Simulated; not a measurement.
**What DFT gives for ScNiGe**

```xyz
12
Lattice="6.5632 -0.0069 0.0011 -0.0043 4.1528 -0.0098 0.0012 -0.0169 7.1370" Properties=species:S:1:pos:R:3 pbc="T T T"
Sc    0.1037    0.8722    1.2380
Sc    3.2406    3.0849    4.9724
Sc    3.4637    0.9558    2.5586
Sc    6.5264    3.1495    5.6575
Ni    0.8379    0.9363    3.9906
Ni    2.2992    3.3484    0.2871
Ni    4.4074    1.1302    6.4953
Ni    5.7363    3.0382    3.2218
Ge    5.0712    0.7552    4.5898
Ge    4.7054    3.2401    0.8312
Ge    1.6152    1.1081    6.2006
Ge    1.3343    3.0910    2.6106
```

Single point with r2SCAN, no spin polarisation. Cutoff 500 eV, PAW datasets, 3×4×3 (shifted by 0.5, 0.5, 0 steps) k mesh, fermi-dirac filling (width 0.1 eV).

Task: Which atom feels the largest force, and which way?

Result: The largest is on Ni7: 4.32 eV/Å, components (-1.51, 0.29, 4.04). It makes 173° with the line to a nearest neighbour, Ge9 at 2.05 Å, pointing away from it.

Task: How is the charge shared?

Result: Bader charges in e: Sc +1.51 to +1.56, Ni -0.56 to -0.50, Ge -1.08 to -0.88. In the mean Sc gives up most and Ge takes most.

Task: Is the cell too large or too small?

Result: The pressure is -0.2 GPa (compression positive), so with the atoms held at these fractions the cell is close to zero pressure; the forces are large, so a full relaxation may end otherwise. The principal stresses -6.6, 0.8, 5.2 GPa differ, so its shape would change too.

Task: What happens at the Fermi level?

Result: It is a metal, with about 10 states/eV a cell as the mean within 0.25 eV of the Fermi level, mostly Ni d (37 %), Sc d (34 %) and Ge p (23 %).

Task: Describe some of the short contacts.

Result: Ni–Ge at 2.05 Å: least valence density 0.77 e/Å³ and ELF 0.41 there. Sc–Ge at 2.53 Å: least valence density 0.32 e/Å³ and ELF 0.20 there. Sc–Ni at 2.56 Å: least valence density 0.28 e/Å³ and ELF 0.16 there. These are pseudo-fields; inside the PAW spheres they differ from the all-electron ones.

Origin: a cell with some sites substituted, so it need not be a known compound. Caveats: no spin polarisation, so a magnetic state may lie lower; the k mesh is coarse if the cell is a metal; atoms or cell far from equilibrium.

The run behind this (12 atoms in its input) took 4.5 min on 2 threads (processor not recorded). The program was a development build.
